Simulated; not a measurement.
Wurtzite CsCl (it has left that coordination), relaxed with r2SCAN: 5 runs in a PAW code, each a construction of maximally localised Wannier functions. The symmetry is P6_3/mmc (No. 194, hexagonal); conventional cell a = 5.939 Å, c = 6.954 Å, 53.10 Å³ an atom. Around Cs lie 5 Cl at 3.43–3.48 Å; around Cl lie 5 Cs at 3.43–3.48 Å. No spin polarisation and no zero-point or thermal motion; the cell was built from a prototype and may be hypothetical.

```xyz
4
Lattice="5.9388 0.0000 0.0000 -2.9694 5.1431 0.0000 0.0000 0.0000 6.9544" Properties=species:S:1:pos:R:3 pbc="T T T"
Cs    0.0000    3.4288   -0.4347
Cs    2.9694    1.7144    3.0425
Cl    0.0000    3.4288    3.0426
Cl    2.9694    1.7144    6.5198
```

Windows count from the top of the filled bands; a dash means that no such window was set (without an outer window there is no disentanglement).

```csv
functional,SCF mesh,trial orbitals,functions,mesh,window (eV),frozen (eV),Ω total (Å²),Ω invariant (Å²),largest spread (Å²),least projectability,"interpolation miss of the model's filled bands (eV, to the nearest computed level)"
PBE,6×6×4,"Cl s, Cl p",8,6×6×4,–,–,10.90,9.57,1.42,0.96,0.001
PBE,6×6×4,"Cl s, Cl p",8,3×3×2,–,–,10.03,8.64,1.27,0.97,0.018
PBE,6×6×4,Cl p,6,6×6×4,–,–,10.61,10.60,1.79,0.97,0.001
r2SCAN,6×6×4,Cl p,6,6×6×4,–,–,10.37,10.36,1.75,0.98,0.001
```

Question: Estimate from these rows what the further settings give.
```tsv
functional	SCF mesh	trial orbitals	functions	mesh	window (eV)	frozen (eV)
r2SCAN	6×6×4	Cl s, Cl p	8	6×6×4	–	–
```

Answer:
```tsv
functional	SCF mesh	trial orbitals	functions	mesh	window (eV)	frozen (eV)	Ω total (Å²)	Ω invariant (Å²)	largest spread (Å²)	least projectability	interpolation miss of the model's filled bands (eV, to the nearest computed level)
r2SCAN	6×6×4	Cl s, Cl p	8	6×6×4	–	–	10.66	9.30	1.39	0.97	0.001
```

A dash in the last column means that the miss wasn't evaluated.

For Cl s, Cl p with PBE the spread goes 10.03 Å² (3×3×2), 10.90 Å² (6×6×4): finite differences on a coarse mesh understate it.

Spin-orbit coupling is left out.

Timing: 5 timed runs behind this (inputs of 4 atoms) took 6 to 15 s of wall time each (median 8 s), on 4 threads of Arm Neoverse V1. Launch command: `dft run input.yaml --threads 4 --pin off --max-ram 3686MiB --backend cpu --events-out ev --progress --plain --runs-dir out`. The hosts were shared, so the times are rough. The program was a development build.
